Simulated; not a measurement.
Computed with DFT PBE, scalar-relativistic, plane waves, PAW. Settings: cutoff 420 eV, Γ-centred meshes spaced at most about 0.3 Å⁻¹, and about 0.25 Å⁻¹ or finer for metals (2π included), Gaussian smearing. No spin polarisation.

These are static total energies at zero pressure.

Two relaxed structures of CuMo7:

A.

```cif
data_structure
_symmetry_space_group_name_H-M 'Cmmm'
_symmetry_Int_Tables_number 65
_cell_length_a 3.1675
_cell_length_b 4.3957
_cell_length_c 17.6958
_cell_angle_alpha 90.000
_cell_angle_beta 90.000
_cell_angle_gamma 90.000
_cell_volume 246.39
loop_
_atom_site_label
_atom_site_type_symbol
_atom_site_symmetry_multiplicity
_atom_site_Wyckoff_symbol
_atom_site_fract_x
_atom_site_fract_y
_atom_site_fract_z
_atom_site_occupancy
Cu1 Cu 2 a 0.00000 0.00000 0.00000 1
Mo1 Mo 4 l 0.50000 0.00000 0.37243 1
Mo2 Mo 2 d 0.00000 0.00000 0.50000 1
Mo3 Mo 4 l 0.50000 0.00000 0.87971 1
Mo4 Mo 4 k 0.00000 0.00000 0.75474 1
```

B.

```cif
data_structure
_symmetry_space_group_name_H-M 'Im-3m'
_symmetry_Int_Tables_number 229
_cell_length_a 6.2692
_cell_length_b 6.2692
_cell_length_c 6.2692
_cell_angle_alpha 90.000
_cell_angle_beta 90.000
_cell_angle_gamma 90.000
_cell_volume 246.39
loop_
_atom_site_label
_atom_site_type_symbol
_atom_site_symmetry_multiplicity
_atom_site_Wyckoff_symbol
_atom_site_fract_x
_atom_site_fract_y
_atom_site_fract_z
_atom_site_occupancy
Cu1 Cu 2 a 0.00000 0.00000 0.00000 1
Mo1 Mo 6 b 0.50000 0.00000 0.00000 1
Mo2 Mo 8 c 0.25000 0.25000 0.25000 1
```

Question: Which form is favoured at zero pressure, and by what margin per atom?

Answer: A is lower, by 82 meV/atom. A has Cu and Mo ordered on bcc sites, space group Cmmm (No. 65), 15.4 Å³/atom and no gap on its mesh; B has Cu and Mo ordered on bcc sites, space group Im-3m (No. 229), 15.4 Å³/atom and no gap. Even the lower one lies +0.07 eV/atom against the reference forms of the elements (uncorrected), so neither is stable at this level. In A, Cu has 4 Mo at 2.65 Å, 4 Cu at 2.71 Å, 4 Mo at 3.06 Å and 2 Cu at 3.17 Å; Mo on a site of symmetry mm2 is surrounded by 8 Mo at 2.71–2.76 Å and 6 Mo at 3.15–3.17 Å; Mo on a site of symmetry mmm is surrounded by 8 Mo at 2.71–2.76 Å and 6 Mo at 3.15–3.17 Å; 2 more sites not described. In B, Cu is surrounded by 8 Mo at 2.71 Å and 6 Mo at 3.13 Å; around Mo on a site of symmetry 4/mmm lie 8 Mo at 2.71 Å, 2 Cu at 3.13 Å and 4 Mo at 3.13 Å; Mo on a site of symmetry -3m has 2 Cu at 2.71 Å, 6 Mo at 2.71 Å and 6 Mo at 3.13 Å. Both come from invented guesses.

Cells relaxed within their symmetry can be saddle points.
